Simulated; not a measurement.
## Structure optimisation: zinc, dhcp

All numbers below come from DFT, RPBE, plane waves (420 eV) with PAW, scalar-relativistic. The PAW files were generated under PBE, with cores re-solved for the functional.

k-point mesh 13×13×4, Fermi-Dirac smearing 0.1 eV, no spin polarisation. Cell and atoms relax.

Starting structure:

```yaml
crystal:
  lattice:
    - [2.7811174557, 0.0, 0.0]
    - [-1.3905587278, 2.4085183675, 0.0]
    - [0.0, 0.0, 9.0831296103]
  atoms:
    - { symbol: Zn, position: [0.0, 0.0, 0.0] }
    - { symbol: Zn, position: [0.0, 0.0, 0.5] }
    - { symbol: Zn, position: [0.3333333333, 0.6666666667, 0.25] }
    - { symbol: Zn, position: [0.6666666667, 0.3333333333, 0.75] }
hamiltonian:
  xc: rpbe
  pseudopotentials:
    kind: paw
    paw:
      Zn: "pseudopotentials/Zn.paw"
basis:
  ecutwfc: 420
  fft_grid_basis: typed
kpoints:
  mp_grid: { grid: [13, 13, 4], shift: [0, 0, 0] }
magnetization:
  spin_polarized: false
scf:
  occupations: { method: fermi_dirac, width: 0.1 }
relax:
  max_steps: 60
  f_tol: 0.01
  cell: {}
```

Q: The pressure at the start is 2.6 GPa. By how much does the volume change?

A: From 15.21 to 15.91 Å³ per atom, 4.6 %. The final cell has a = 2.697 Å, c = 10.105 Å (c/a = 3.747).

Q: How much energy does the relaxation gain?

A: 25.5 meV per atom.

Path of the relaxation (the plane waves are chosen anew near the end, which can shift the energy a little):

```csv
step,E − E(final) (meV/atom),V (Å³/atom),P (GPa),max force (eV/Å)
0,25.45,15.211,2.56,0.000
1,20.72,15.646,0.66,0.000
2,17.69,15.929,-0.47,0.000
3,9.48,16.312,-1.81,0.000
4,5.11,16.382,-1.70,0.000
5,1.97,16.006,-0.41,0.000
6,1.45,15.879,-0.02,0.000
7,0.07,15.879,0.08,0.000
8,0.03,15.912,0.02,0.000
9,0.00,15.912,0.02,0.000
```

Time and hardware: the RPBE relaxation behind this (4 atoms in its input) took 32 s (wall time) on 2 threads (processor not recorded). The program was a development build.
